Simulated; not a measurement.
Trial structures of Sb: starts and ends

These are results of an electronic-structure code, DFT PBE, scalar-relativistic, plane waves, PAW, not measurements. Settings: cutoff 420 eV, Γ-centred meshes spaced at most about 0.3 Å⁻¹, and about 0.25 Å⁻¹ or finer for metals (2π included), Gaussian smearing. No spin polarisation in the final relaxations.

Each guess was relaxed in cell and atoms at zero pressure, within the symmetry of its start. Temperature and zero-point effects are left out. Coordination counts all near atoms (those within 1.25 times the shortest such distance or 1.15 times the sum of covalent radii; a plus sign parts nearer from farther groups; a slash parts the counts of unlike sites).

| guess | made from | start group | V start (Å³/atom) | end group | V end (Å³/atom) | coordination at the end | gap on mesh (eV) | E over the lowest end (meV/atom) |
| --- | --- | --- | --- | --- | --- | --- | --- | --- |
| 1 | 4-, 6-connected net of one element | Pnma | 24.3 | Pnma | 31.8 | Sb 3+3 | 0 | 0 |
| 2 | 5-, 6-connected net of one element | Cmmm | 23.5 | Pm-3m (simple cubic) | 30.0 | Sb 6 | 0 | 6 |
| 3 | 3-, 6-connected net of one element | F-43m | 27.1 | F-43m | 40.2 | Sb 6 | 0 | 277 |
| 4 | 5-, 6-connected net of one element | P4/mbm | 25.9 | ? | ? | ? | ? | ? |

Guess 4 as it starts:

Space group P4/mbm (No. 127). a = 7.322 Å, b = 7.322 Å, c = 2.902 Å, α = 90.00°, β = 90.00°, γ = 90.00°
```
atom  site  symmetry       x       y       z
  Sb    2a     4/m..  0.5000  0.5000  0.0000
  Sb    4g      m.2m  0.8632  0.6368  0.0000
```

Question: Predict the end of this guess and its energy over the lowest end.

Answer: It ends in space group P4/mbm (No. 127), with a = 7.916 Å, c = 3.139 Å, 32.8 Å³/atom and no gap. It lies 80 meV/atom over the lowest end, above guess 2 and below guess 3. Counting all near atoms, this end has Sb 5/6 and the lowest (guess 1) has Sb 3+3.

```xyz
6
Lattice="7.9162 0.0000 0.0000 0.0000 7.9162 0.0000 0.0000 0.0000 3.1393" Properties=species:S:1:pos:R:3 pbc="T T T"
Sb    3.9581    3.9581    0.0000
Sb    0.0000    0.0000    0.0000
Sb    6.8851    4.9892    0.0000
Sb    1.0311    2.9270    0.0000
Sb    4.9892    1.0311    0.0000
Sb    2.9270    6.8851    0.0000
```

The k mesh leaves some 4 meV/atom of noise in the energy of each metallic cell. These runs have no spin–orbit coupling, which can matter for Sb. The zero gap of Pnma may come from the functional, which often closes small gaps, or the cell may be a true semimetal. Cells relaxed within their symmetry can be saddle points. The part of the Crystallography Open Database at hand lists Sb in space groups No. 139, 166, 194, 221, 225 and others; sharing a group (Pm-3m) doesn't make a cell the listed structure. Some structure types and database cells were kept out of the candidates from the start, so a known form may be missing.

Time and hardware: 4 of the runs behind this (PBE cell relaxation; inputs of 4 to 10 atoms) took 4.6 to 13 min of wall time each, on one thread of Arm Neoverse V1. Launch command: `dft run input.yaml --threads 1 --pin off --max-ram 2560MiB --backend cpu --events-out ev --progress --plain --runs-dir out`. The hosts were shared, and the program was a development build.
